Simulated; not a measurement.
W started on a Si site in rutile SiO2, 72 atoms, charge +2

All numbers come from an electronic-structure code (PAW, plane waves, no spin–orbit coupling) at the single k point (¼, ¼, ¼) without its symmetry partners. The atoms were relaxed with PBEsol in a fixed cell; other functionals are single points on those atoms unless said otherwise. The valence top and gap of the host come from its small cell on a dense mesh, with the band extrema sought between the mesh points, lined up by the mean potential, PBEsol gap 5.35 eV, HSE06 gap 7.50 eV. The charge correction uses an assumed dielectric constant of 11.

Relaxed structure:

```
CELL_PARAMETERS angstrom
8.38869 0.00000 0.00000
0.00000 8.38869 0.00000
0.00000 0.00000 8.03564
ATOMIC_POSITIONS crystal
Si 0.00001 0.00009 0.99701
Si 0.99997 0.00006 0.33275
Si 0.99994 0.00004 0.66850
Si 0.99999 0.50007 0.99884
Si 0.99999 0.50008 0.33275
Si 0.99996 0.50007 0.66666
Si 0.49996 0.00009 0.99884
Si 0.49998 0.00007 0.33275
Si 0.50001 0.00005 0.66667
Si 0.50001 0.50010 0.99010
Si 0.49995 0.50001 0.67541
Si 0.24399 0.24409 0.16272
Si 0.24403 0.24411 0.50280
Si 0.25113 0.25120 0.83279
Si 0.24122 0.75893 0.16419
Si 0.24108 0.75884 0.50133
Si 0.24738 0.75271 0.83275
Si 0.75883 0.24131 0.16419
Si 0.75874 0.24120 0.50131
Si 0.75260 0.24747 0.83275
Si 0.75592 0.75602 0.16269
Si 0.75596 0.75604 0.50278
Si 0.74882 0.74891 0.83271
W 0.49997 0.50008 0.33276
O 0.15218 0.15224 0.99735
O 0.14985 0.14992 0.33277
O 0.15221 0.15228 0.66820
O 0.15080 0.65514 0.99937
O 0.15402 0.65390 0.33270
O 0.15054 0.65524 0.66619
O 0.65502 0.15091 0.99937
O 0.65380 0.15412 0.33269
O 0.65515 0.15063 0.66619
O 0.65222 0.65229 0.00088
O 0.66021 0.66029 0.33282
O 0.65220 0.65229 0.66447
O 0.34775 0.34782 0.00102
O 0.33972 0.33987 0.33267
O 0.34775 0.34781 0.66464
O 0.34483 0.84951 0.99934
O 0.34614 0.84600 0.33282
O 0.34493 0.84925 0.66611
O 0.84938 0.34494 0.99934
O 0.84592 0.34624 0.33280
O 0.84916 0.34503 0.66612
O 0.84775 0.84784 0.99728
O 0.85010 0.85021 0.33273
O 0.84779 0.84786 0.66817
O 0.09767 0.40273 0.16651
O 0.09772 0.40276 0.49901
O 0.09890 0.40423 0.83274
O 0.09522 0.90477 0.16529
O 0.09524 0.90481 0.50022
O 0.09661 0.90346 0.83275
O 0.60185 0.39892 0.15472
O 0.60113 0.39815 0.51077
O 0.59818 0.40188 0.83275
O 0.59730 0.90236 0.16649
O 0.59734 0.90238 0.49898
O 0.59580 0.90114 0.83277
O 0.40264 0.09777 0.16653
O 0.40268 0.09779 0.49901
O 0.40416 0.09898 0.83273
O 0.39882 0.60198 0.15471
O 0.39805 0.60119 0.51080
O 0.40178 0.59826 0.83276
O 0.90468 0.09532 0.16528
O 0.90471 0.09536 0.50022
O 0.90336 0.09671 0.83276
O 0.90226 0.59739 0.16650
O 0.90230 0.59742 0.49898
O 0.90105 0.59588 0.83276
```

Chemical potentials μ are those of reference phases of the elements at zero temperature by the same functional (the usual solids, diamond for C, grey Sn, and the molecules H2, N2, O2, F2, Cl2, Br2 and S8).

| functional | E(defect) − E(host) − Σ nμ + q·E_VBM (eV) | monopole (eV) | alignment (eV) | formation energy at E_F = VBM (eV) | moment (μB) | wall time, shared host |
| --- | --- | --- | --- | --- | --- | --- |
| PBEsol | 1.45 | 0.90 | 0.39 | 2.74 | 0 (no spin) | 24 s on 7 threads of Neoverse-V2 (relaxation) |
| HSE06 | -0.61 | 0.90 | 0.45 | 0.74 | 0 (no spin) | 2.3 min on 7 threads of Neoverse-V2 |

HSE06 one-electron levels near the gap (the ten most localised at most), from the host's valence top, not corrected for the charge's images:

| level (eV) | spin | filling | atoms sharing it | element of the atom with most weight |
| --- | --- | --- | --- | --- |
| -0.06 | both | 2.00 | 44.4 | spread |
| 2.48 | both | 0.00 | 2.6 | W |
| 3.41 | both | 0.00 | 3.2 | W |
| 3.61 | both | 0.00 | 2.9 | W |

All elements are taken at their own reference at once; growth conditions shift these energies, within the limits that competing phases set.

The runs had no spin; a d shell or close levels can favour a state with a moment.

One k point and a cell of this size can leave errors of several tenths of an eV in such numbers.
